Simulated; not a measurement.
Input of a run:

input.yaml

```yaml
crystal:
  lattice:
    - [2.59394584, -1.5901404, 0.0]
    - [2.59394584, 1.5901404, 0.0]
    - [-0.00510754, 0.0, 7.31601516]
  atoms:
    - { symbol: Cu, position: [0.0, 0.0, 0.0], spin: 0.6 }
    - { symbol: Cu, position: [0.0, 0.0, 0.5], spin: -0.3 }
    - { symbol: F, position: [0.6879, 0.6879, 0.14445] }
    - { symbol: F, position: [0.6879, 0.6879, 0.64445] }
    - { symbol: F, position: [0.3121, 0.3121, 0.35555] }
    - { symbol: F, position: [0.3121, 0.3121, 0.85555] }
hamiltonian:
  xc: lda
  pseudopotentials: { kind: paw }
  hubbard: { sites: [{ species: Cu, l: d, u_eff: 7.0 }] }
magnetization:
  spin_polarized: true
kpoints:
  mp_grid: { grid: [7, 7, 3] }
scf:
  occupations: { method: gaussian, width: 0.05 }
output:
  forces: true
  stress: true
  eigenvalues: true
```

Potentials or basis: built-in PAW.

Run with:

```bash
$ dft run input.yaml --threads 2 --pin off --max-ram 5632MiB --backend cpu --events-out ev --progress --plain --runs-dir out
```

(1) What does it give for the net moment?

(2) Estimate the absolute moment.

(3) What does it give for the pressure?

(4) What does it give for the site moments?

Results:

(1) 0.00 μB per cell.

(2) 2.00 μB per cell.

(3) -4.7 GPa.

(4) Cu +0.75, -0.75; F +0.10, -0.10 μB.

Caveat: the magnetic or orbital state may not be the lowest; odd divisions of the mesh miss points on the zone boundary, where band edges often lie, so the gap on the mesh can be too wide; the pressure holds a Pulay correction of +1.2 GPa for the finite cutoff; the PAW data sets come from PBE, with cores solved anew for the run's functional, which leaves a small shift of forces and pressure; forces of over 1 eV/Å show positions far from the minimum, so gaps and moduli don't describe the material at rest.

Time and hardware: the LDA+U single point behind this (6 atoms in its input) needed 53 s of wall time on 2 threads of Arm Neoverse V1, with a peak memory of 1.2 GiB. The host was shared, so the time is rough. The program was a development build.
